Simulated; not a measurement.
The calculation used an electronic-structure code, DFT PBE, scalar-relativistic, plane waves, PAW. All cells share a 420 eV cutoff and Γ-centred k meshes spaced about 0.3 Å⁻¹ or finer (0.25 for metals, 2π included). No spin polarisation in the final relaxations.

All energies are static (0 K, no zero-point motion). All come from trial cells, and lower structures may exist.

Question: These unrelaxed guesses for AlGaN2 are each relaxed within their symmetry. Order them by the energy at which they end, lowest first.
A.

```xyz
8
Lattice="-2.2719 2.2719 4.5336 2.2719 -2.2719 4.5336 2.2719 2.2719 -4.5336" Properties=species:S:1:pos:R:3 pbc="T T T"
Al    0.0000    0.0000    0.0000
Al    0.0000    2.2719    2.2668
Ga    2.2719    0.0000    2.2668
Ga    0.0000    0.0000    4.5336
N     1.1814   -1.1359    5.6670
N     1.0905    3.4078    1.1334
N     1.1359    1.1814    3.4002
N     1.1359    1.0905   -1.1334
```

B.

```xyz
16
Lattice="5.5831 0.0000 0.0000 0.0000 6.4421 0.0000 0.0000 0.0000 5.2048" Properties=species:S:1:pos:R:3 pbc="T T T"
Al    0.4634    0.8053    0.0000
Al    3.2550    2.4158    0.0000
Al    2.3282    4.0263    2.6024
Al    5.1197    5.6368    2.6024
Ga    0.4634    4.0263    0.0000
Ga    5.1197    2.4158    2.6024
Ga    2.3282    0.8053    2.6024
Ga    3.2550    5.6368    0.0000
N     2.2891    0.8375    4.6062
N     5.1644    5.6690    4.5542
N     5.0806    2.3836    4.6062
N     2.3728    3.9941    4.5542
N     0.5025    4.0585    2.0038
N     3.2103    2.4480    1.9518
N     3.2940    5.6046    2.0038
N     0.4187    0.7730    1.9518
```

Answer: B (ends in Pna2_1, 0 meV/atom), A (ends in I-42d, chalcopyrite type, 10 meV/atom).

With atoms moved at random, Pna2_1 came back. Without a clear test, and held by symmetry: I-42d. Some structure types and database cells were kept out of the candidates from the start, so a known form may be missing.

Run times: 4 of the runs behind this (PBE cell relaxation; inputs of 8 to 16 atoms) needed 30 s to 5.3 min of wall time each, on one thread of Intel Xeon at 2.5 GHz (Skylake/Cascade Lake). Launch command: `dft run input.yaml --threads 1 --pin off --max-ram 2560MiB --backend cpu --events-out ev --progress --plain --runs-dir out`. The hosts were shared, and the program was a development build.
